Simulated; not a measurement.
```xyz
3
Lattice="0.0000 2.9711 2.9711 2.9711 0.0000 2.9711 2.9711 2.9711 0.0000" Properties=species:S:1:pos:R:3 pbc="T T T"
O     0.0000    0.0000    0.0000
Rb    1.4855    1.4855    1.4855
Rb    4.4566    4.4566    4.4566
```

RPA correlation and exact exchange on PBE orbitals, norm-conserving pseudopotentials; 4×4×4 mesh, wave cutoff 1240 eV, correlation extrapolated to infinite response cutoff from cutoffs up to 280 eV, 24 electrons, all correlated, 359 empty bands, long-wavelength term: optical limit, core-valence exchange-correlation kept as a semilocal term. The band count ends below the top response cutoff.

The cell is then scaled evenly to 1.128 times this volume.

Energy change of the cell: PBE -0.852 eV (mean pressure +20.4 GPa); the Hartree-Fock expression on these orbitals -1.106 eV (mean pressure +26.5 GPa).

(1) What change follows for RPA correlation and the RPA total?

Results:

(1) RPA correlation: +0.320 eV (mean pressure -7.7 GPa). The RPA total: -0.786 eV (mean pressure +18.8 GPa).

With norm-conserving pseudopotentials the core–valence exchange is only approximate, which can shift gaps by tenths of an eV and RPA lattice constants by most of a per cent. This ran on a trial build of the method. The cell is a model at fixed atoms and needn't be the relaxed known crystal. Spin-orbit coupling is left out. The correlation step scatters with the plane-wave count, here by about 0.01 eV. The mesh is coarse, so these steps aren't converged.
